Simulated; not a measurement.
input.yaml

```yaml
crystal:
  lattice:
    - [2.4074569598, 0.0, 0.0]
    - [0.0, 2.4074569598, 0.0]
    - [0.0, 0.0, 2.4074569598]
  atoms:
    - { symbol: P, position: [0.0, 0.0, 0.0] }
hamiltonian:
  xc: lda
  pseudopotentials:
    kind: paw_fr
    paw:
      P: "pseudopotentials/P.paw"
basis:
  ecutwfc: 420
  fft_grid_basis: typed
kpoints:
  mp_grid: { grid: [13, 13, 13], shift: [0, 0, 0] }
magnetization:
  noncollinear: true
  spin_orbit: true
scf:
  occupations: { method: fermi_dirac, width: 0.1 }
output:
  write_density: true
  write_potential: true
  elf: true
  volumetric_format: npy
```

Terminal output

```
Warning: the record states the generating functional pbe (its physics header spells it `PBE`), which answers neither for hamiltonian.xc's functional nor for the lda family's — results may be inconsistent (PPs are generated against a specific XC)
Engine: dft, aarch64-unknown-linux-gnu
Pseudopotentials: kind: paw_fr
Pseudopotential: P, paw_fr, valence charge 5, recommended cutoff 420 eV (normal) 
Functional definition: SPW92
  exchange = slater_x
  correlation = pw_c
non-collinear run that drives no moment, with spin-orbit: no starting moment large enough to seed its density (crystal.atoms[].spin), no starting occupations that ask for one, no magnetisation constraint and no magnetic field, so the semilocal B_xc is pinned to zero
Crystal: 1 atoms, lattice volume = 13.953 Å³
Basis set: ecut = 420 eV, 257 PW (Γ)
Bands: 14, of which v1, the nominal top of the filled ones, is band 5 counted from 1 (4 counted from 0)
Symmetry: 48 space group operations + 48 with time reversal
Magnetic group: BNS 221.93 (UNI 1595), of the structure as read, at distance tolerance 2.4e-5 Å
k-points: 84 of 2197
Projection manifold: j_resolved (fully-relativistic pseudo-atomic orbitals)
Non-local potential: P, projectors of the file, l = 0: 2, l = 1: 4, l = 2: 4
PAW form: soft (Blöchl's): semilocal exchange-correlation on the pseudo side does not see the compensation charge
PAW frozen core: P, regenerated for the run's functional, and the local potential with it (the file was generated under x = pbe(κ = 0.804, μ = 0.2195149727645171), c = pbe(β = 0.06672455060314922))
PAW one-centre angular grid: P, 110 points (default); XC on 64 Gauss nodes
Initial density: superposition of atomic densities (chi_scale 0.1, normalization cell)
Initial wavefunctions: pseudopotential atomic-orbital guess
Functional: x = slater, c = lda
SCF iter   1: F=—  HF=-726.013990 eV  |F-HF|=—  |Δ(HF+E_count)|=         —  Δρ=2.98e-2  dr2=7.70e-2  dr2_m=0.00e0 (ungated)  ethr=3.10e-3  |M|=0.00e0 ∫|m|=0.00e0 μB  |m|>n=0.0e0 m-floor=0.0e0 τ_xc=0.0e0  β_m=0.30  ⟨swp⟩=6.5  Hψ=4252  notcnv=0  defer=20
SCF iter   2: F=—  HF=-726.005209 eV  |F-HF|=—  |Δ(HF+E_count)|=   8.78e-3  Δρ=2.07e-2  dr2=3.57e-2  dr2_m=0.00e0 (ungated)  ethr=1.54e-3  |M|=0.00e0 ∫|m|=0.00e0 μB  |m|>n=0.0e0 m-floor=0.0e0 τ_xc=0.0e0  β_m=0.62  ⟨swp⟩=1.0  Hψ=927  notcnv=0  defer=36
SCF iter   3: F=—  HF=-725.998308 eV  |F-HF|=—  |Δ(HF+E_count)|=   6.90e-3  Δρ=5.27e-4  dr2=2.02e-5  dr2_m=0.00e0 (ungated)  ethr=7.13e-4  |M|=0.00e0 ∫|m|=0.00e0 μB  |m|>n=0.0e0 m-floor=0.0e0 τ_xc=0.0e0  β_m=0.64  ⟨swp⟩=1.0  Hψ=461  notcnv=0  defer=54
SCF iter   4: F=—  HF=-725.998294 eV  |F-HF|=—  |Δ(HF+E_count)|=   1.38e-5  Δρ=6.69e-5  dr2=2.22e-7  dr2_m=0.00e0 (ungated)  ethr=4.05e-7  |M|=0.00e0 ∫|m|=0.00e0 μB  |m|>n=0.0e0 m-floor=0.0e0 τ_xc=0.0e0  β_m=0.80  ⟨swp⟩=2.1  Hψ=663  notcnv=0  defer=54
SCF iter   5: F=-725.998294 eV  HF=-725.998294 eV  |F-HF|=6.60e-10  |Δ(HF+E_count)|=   8.39e-8  Δρ=1.35e-5  dr2=1.05e-8  dr2_m=0.00e0 (ungated)  ethr=2.00e-9  |M|=0.00e0 ∫|m|=0.00e0 μB  |m|>n=0.0e0 m-floor=0.0e0 τ_xc=0.0e0  ⟨swp⟩=6.8  Hψ=2990  notcnv=0
SCF 1 converged in 5 iterations: F = -725.998294 eV  dr2 = 1.05e-8
SCF converged after 5 iterations
Magnetization: |M| = 0.0000 μB,  M = (+0.0000, +0.0000, +0.0000) μB
Absolute magnetization: 0.0000 μB (∫|m|)
  site 0: m = (+0.0000, +0.0000, +0.0000) μB, |m| = 0.0000 μB  (R = 0.99 Å)
Free energy (F): -725.998294 eV
Harris-Foulkes:  -725.998294 eV  (|F-HF|=6.60e-10)
Internal energy: -725.989863 eV  (E = F + TS)
E sigma→0 (E₀):  -725.994079 eV
Entropy (-TS):   -0.008431 eV (-8.431 meV/atom)
Fermi energy:    11.592343 eV
--- Per-component energies (eV) ---
  E_band       = 23.019852
  E_kinetic    = 72.971091
  E_local      = -24.690665  (includes V_loc(G=0)·N_el)
  E_nonlocal   = 34.758693
  E_hartree    = 5.381166
  E_xc         = -62.435500
  E_vxc        = -62.545498  (∫ρ·V_xc dr)
  E_paw        = -539.959158  (= ΣΔE_a)
  E_vpaw       = -8.236355  (= ΣTr[D̂ρ^β])
  E_aug_tail   = 0.000004  (compensation charges beyond the density's cutoff)
  E_ewald      = -212.132961
  E_core_change = 0.117467  (= ΣΔE_core)
  E_smearing   = -0.008431  (= −TS)
  E_closure    = 0.000000  (closes the sum)
  Σ components = -725.998294   (vs F -725.998294, Δ=0.00e0)
--- Band table (eV; the first three rows and the last of 84) ---
  k-point 0: bands = ["-5.4031", "-5.4031", "16.6247", "16.6247", "16.7229", "16.7229", "16.7229", "16.7229", "18.1927", "18.1927", "18.1927", "18.1927", "26.0475", "26.0475"]
  k-point 1: bands = ["-5.2638", "-5.2638", "14.4359", "14.4359", "16.7673", "16.7673", "16.8327", "16.8327", "18.3018", "18.3018", "20.2557", "20.2557", "26.5264", "26.5264"]
  k-point 2: bands = ["-4.8480", "-4.8480", "11.6189", "11.6189", "17.0907", "17.0907", "17.1570", "17.1570", "18.6203", "18.6203", "22.3796", "22.3796", "28.0255", "28.0255"]
  k-point 83: bands = ["8.0244", "8.0244", "9.2347", "9.2347", "9.2860", "9.2860", "11.1950", "11.1950", "16.1433", "16.1433", "16.2194", "16.2194", "16.2196", "16.2196"]
```

Command:

```sh
dft run input.yaml --threads 2 --pin off --max-ram 5120MiB --backend cpu --events-out ev --progress --plain --runs-dir out
```

On 2 threads of Arm Neoverse V2 (shared host) this took about 1.8 s of wall time and 3.4 s of CPU time.
